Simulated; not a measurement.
Relaxing yttrium (beta-Sn type)

Level of theory: DFT, PBE, plane waves (420 eV) with PAW, scalar-relativistic.

k-point mesh 10×10×7, Fermi-Dirac smearing 0.1 eV, no spin polarisation. Cell and atoms relax.

Starting structure:

```
Y
1.0
    -3.16625    3.16625    1.72877
     3.16625   -3.16625    1.72877
     3.16625    3.16625   -1.72877
Y
2
Direct
  0.00000 0.00000 0.00000
  0.75000 0.25000 0.50000
```

What cell does the relaxation end in?

P6_3/mmc with a = 3.653 Å, c = 5.701 Å (c/a = 1.561); 32.94 Å³ per atom against 34.66 at the start (-5.0 %).

The cell has left the beta-Sn structure type; it ends in P6_3/mmc.

How much energy does the relaxation gain?

461.4 meV per atom.

The k-point mesh keeps fewer symmetry operations than the starting structure has, so the cell can leave it.

The PBE relaxation behind this (2 atoms in its input) took 4.7 min of wall time on one thread (processor not recorded). The program was a development build.
